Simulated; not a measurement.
Ca₂TeSe as one 4-atom ordering (R-3m) on the rocksalt lattice, relaxed with r2SCAN, was run under altered settings. All numbers are computed, without spin polarisation but where a row says otherwise.

```
Se Te Ca
1.0
     2.17460    1.25551    7.12899
    -2.17460    1.25551    7.12899
     0.00000   -2.51102    7.12899
Se Te Ca
1 1 2
Direct
  0.00000 0.00000 0.00000
  0.50000 0.50000 0.50000
  0.25538 0.25538 0.25538
  0.74462 0.74462 0.74462
```

The base run's other keys:
```yaml
kpoints:
  mp_grid: { grid: [4, 4, 4] }
hamiltonian:
  xc: hse06
scf:
  occupations: { method: fixed }
  n_extra_bands: 5
```

It takes 15 iterations with 2297 plane waves at 420 eV and 13 k points, and leaves a mean stress of +0.11 GPa. The gap over this mesh is 2.359 eV. It ran on 4 threads of Arm Neoverse V1 (shared host).

Outcomes, with energy and stress as changes against the base:

| setting | outcome | ΔF (meV/atom) | Δ mean stress (GPa) | gap on the mesh (eV) | iterations | wall time |
| --- | --- | --- | --- | --- | --- | --- |
| PBE hybrid, exx coeff -0.2, unscreened | refused | – | – | – | – | 0.02 s |
| PBE hybrid, exx coeff 0.4, omega 0.1 1/Å | converged | – | -0.3 | 3.348 | 19 | 42 s |
| basis.ecutwfc: 200 | converged, warned | +3334 | +1.2 | 2.534 | 18 | 13 s |
| basis.ecutrho_ratio: 2 | converged, warned | -0.7 | 0.0 | 2.359 | 15 | 37 s |

A dash marks a value that wasn't obtained or can't be compared. Stress is positive in compression. The base took 38 s.

- PBE hybrid, exx coeff -0.2, unscreened. The input is refused before any iteration. Error: invalid value for `hamiltonian.xc.exx.coeff`: must be finite and in (0, 1]; got -0.2
- PBE hybrid, exx coeff 0.4, omega 0.1 1/Å. That is 40 % exact exchange, screened with ω = 0.1 1/Å, against HSE06's 25 % screened at 0.208 1/Å. The mean stress moves by -0.3 GPa and the gap on the mesh by +0.990 eV (to 3.348). Totals of different functionals aren't comparable. The program warns that on this mesh the truncation of the exchange isn't bounded, so part of the change can be an error of the mesh.
- basis.ecutwfc: 200. 707 plane waves in place of 2297. The free energy moves by +3334 meV an atom, the mean stress by +1.2 GPa and the gap on the mesh by +0.175 eV (to 2.534). The basis is too small: these are errors of the cutoff. Warned: cutoff below recommended.
- basis.ecutrho_ratio: 2. Energy, stress and gap stay within 1 meV an atom, 0.1 GPa and 0.005 eV of the base. The result hardly depends on this setting here. Warned: cutoff below recommended.

Within 1 meV an atom, 0.1 GPa and 0.005 eV of the base stay: basis.ecutrho_ratio: 2.

Spin-orbit coupling is left out, which matters wherever the heavy atoms make up the band edges.

The program warns that its thresholds are loose for a hybrid's stress.
